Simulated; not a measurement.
Level of theory: DFT PBE, scalar-relativistic, plane waves, PAW. Settings: cutoff 420 eV, Γ-centred meshes spaced at most about 0.3 Å⁻¹, and about 0.25 Å⁻¹ or finer for metals (2π included), Gaussian smearing. No spin polarisation in the final relaxations.

All energies are static (0 K, no zero-point motion).

Compare these two cells of In2SnTe2, each relaxed at this level.

A.

```yaml
crystal:
  lattice:
    - [5.41778, 0.00000, 0.00000]
    - [-2.70889, 4.69193, 0.00000]
    - [0.00000, 0.00000, 6.35456]
  atoms:
    - { symbol: In, position: [0.33333, 0.66667, 0.43251] }
    - { symbol: In, position: [0.66667, 0.33333, 0.43251] }
    - { symbol: Sn, position: [0.00000, 0.00000, 0.20963] }
    - { symbol: Te, position: [0.33333, 0.66667, 0.93047] }
    - { symbol: Te, position: [0.66667, 0.33333, 0.93047] }
```

B.

```yaml
crystal:
  lattice:
    - [4.31065, 0.00000, 0.00000]
    - [0.00000, 4.31065, 0.00000]
    - [0.00000, 0.00000, 8.45940]
  atoms:
    - { symbol: In, position: [0.50000, 0.00000, 0.50000] }
    - { symbol: In, position: [0.00000, 0.50000, 0.50000] }
    - { symbol: Sn, position: [0.00000, 0.00000, 0.00000] }
    - { symbol: Te, position: [0.50000, 0.50000, 0.80465] }
    - { symbol: Te, position: [0.50000, 0.50000, 0.19535] }
```

Problem. Which would you expect to be lower, and how large is the difference?

Solution. B is lower, by 124 meV/atom. A has space group P6mm (No. 183), 32.3 Å³/atom and no gap on its mesh; B has space group P4/mmm (No. 123), 31.4 Å³/atom and no gap. Counting Te atoms around In and Sn (those within 1.25 times the shortest such distance or 1.15 times the sum of covalent radii; the shortest distance is added where it is long for a bond), A has In 2, Sn 6 from 3.6 Å and B has In 4 from 3.4 Å, Sn 8 from 3.5 Å. In A, around In lie 3 In at 3.13 Å, 2 Te at 3.16–3.19 Å and 3 Sn at 3.43 Å; Sn has 6 In at 3.43 Å and 6 Te at 3.60 Å; Te is surrounded by 3 Te at 3.13 Å, 2 In at 3.16–3.19 Å and 3 Sn at 3.60 Å. In B, In has 4 In at 3.05 Å and 4 Te at 3.36 Å; around Sn lie 8 Te at 3.47 Å; Te has 1 Te at 3.31 Å, 4 In at 3.36 Å and 4 Sn at 3.47 Å. Both come from invented guesses. A third cell relaxed alike, in P-3m1, lies 167 meV/atom below the lower of the two.

These runs have no spin–orbit coupling, which can matter for Te. Cells relaxed within their symmetry can be saddle points.

Timing: 3 of the runs behind this (PBE cell relaxation; inputs of 5 atoms) took 69 s to 1.7 min of wall time each, on one thread of Intel Xeon 6975P-C (Granite Rapids). Launch command: `dft run input.yaml --threads 1 --pin off --max-ram 2560MiB --backend cpu --events-out ev --progress --plain --runs-dir out`. The hosts were shared with other jobs. The program was a development build.
